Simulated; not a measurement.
Input and command of a plane-wave DFT calculation:

```yaml
crystal:
  lattice:
    - [3.3763274676, 0.0, 0.0]
    - [-1.6881637338, 2.9239853585, 0.0]
    - [0.0, 0.0, 28.0]
  atoms:
    - { symbol: B, position: [0.3333333333, 0.6666666667, 0.5000048689] }
    - { symbol: As, position: [0.6666666667, 0.3333333333, 0.4999951311] }
  periodic: [true, true, false]
basis:
  ecutwfc: 420
kpoints:
  mp_grid: { grid: [12, 12, 1] }
hamiltonian:
  xc: pbe
  dispersion: d3bj
scf:
  occupations: { method: gaussian, width: 0.02 }
output:
  forces: true
  stress: true
  eigenvalues: true
  write_density: true
  write_potential: true
  elf: true
  volumetric_format: npy
relax:
  adjacent_minimum: "off"
  f_tol: 0.005
  max_steps: 80
  cell: { stress_2d_tol: 0.02 }
```

```bash
dft run input.yaml --threads 1 --pin off --max-ram 2560MiB --backend cpu --events-out ev --progress --plain --runs-dir out
```

Processor: Intel(R) Xeon(R) Processor @ 2.50GHz (Skylake/Cascade Lake), 1 thread, on a host shared with other jobs.

Task: Estimate time, memory and problem size.

Result: About 70 s on 1 thread of Intel(R) Xeon(R) Processor @ 2.50GHz (Skylake/Cascade Lake) (shared host), peak memory 0.47 GiB. It solves 13 bands at 19 k points (the mesh reduced by the symmetry that the task leaves, which can be less than the crystal's) with about 5433 plane waves (on the last cell), in 21 SCF iterations over 4 ionic steps.
